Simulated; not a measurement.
## CaP$_{3}$ (P4_2/mmc)

These are results of DFT PBE, scalar-relativistic, plane waves, PAW, not measurements.

Plane waves to 420 eV, a k mesh through Γ of 10×10×4 on the computed 8-atom cell and Gaussian smearing (0.10 eV); no spin polarisation.

The structure is relaxed at this level of theory with its symmetry kept, and needn't be the ground state of this composition.

```cif
data_structure
_symmetry_space_group_name_H-M 'P 1'
_symmetry_Int_Tables_number 1
_cell_length_a 3.5397
_cell_length_b 3.5397
_cell_length_c 12.6464
_cell_angle_alpha 90.000
_cell_angle_beta 90.000
_cell_angle_gamma 90.000
_cell_volume 158.45
loop_
_atom_site_label
_atom_site_type_symbol
_atom_site_fract_x
_atom_site_fract_y
_atom_site_fract_z
_atom_site_occupancy
Ca1 Ca 0.00000 0.50000 0.00000 1
Ca2 Ca 0.50000 0.00000 0.50000 1
P1 P 0.00000 0.50000 0.36874 1
P2 P 0.50000 0.00000 0.13126 1
P3 P 0.00000 0.50000 0.63126 1
P4 P 0.50000 0.00000 0.86874 1
P5 P 0.00000 0.00000 0.75000 1
P6 P 0.00000 0.00000 0.25000 1
```

| Property | Result |
| --- | --- |
| Space group | P4_2/mmc (No. 131) |
| Volume per atom | 19.81 Å³ |
| Formation energy from the elements' standard states (uncorrected) | -0.309 eV/atom |
| Kohn–Sham band gap | none (metal) |
| Density of states at the Fermi level | 2.6 states/eV per cell |
| Orbital (Löwdin) character within 0.5 eV of the Fermi level | P 3p 62 %, P 3s 15 %, unprojected 19 % |
| Bader charge by site (e) | Ca (2 in the cell) 1.33, P (4 in the cell) -0.67, P (2 in the cell) 0.02 |

The cell was found from a structure generator's guess, not taken from experiment. Löwdin shares on free-atom orbitals overweight diffuse shells.

Wall-clock times with 8 atoms in the input, where recorded: PBE single point, 1.7 min; PBE cell relaxation, 5.8 min. They ran on one thread of Arm Neoverse V2. Launch command: `dft run input.yaml --threads 1 --pin off --max-ram 2560MiB --backend cpu --events-out ev --progress --plain --runs-dir out`. This isn't a like-for-like benchmark. The hosts were shared, and the program was a development build.
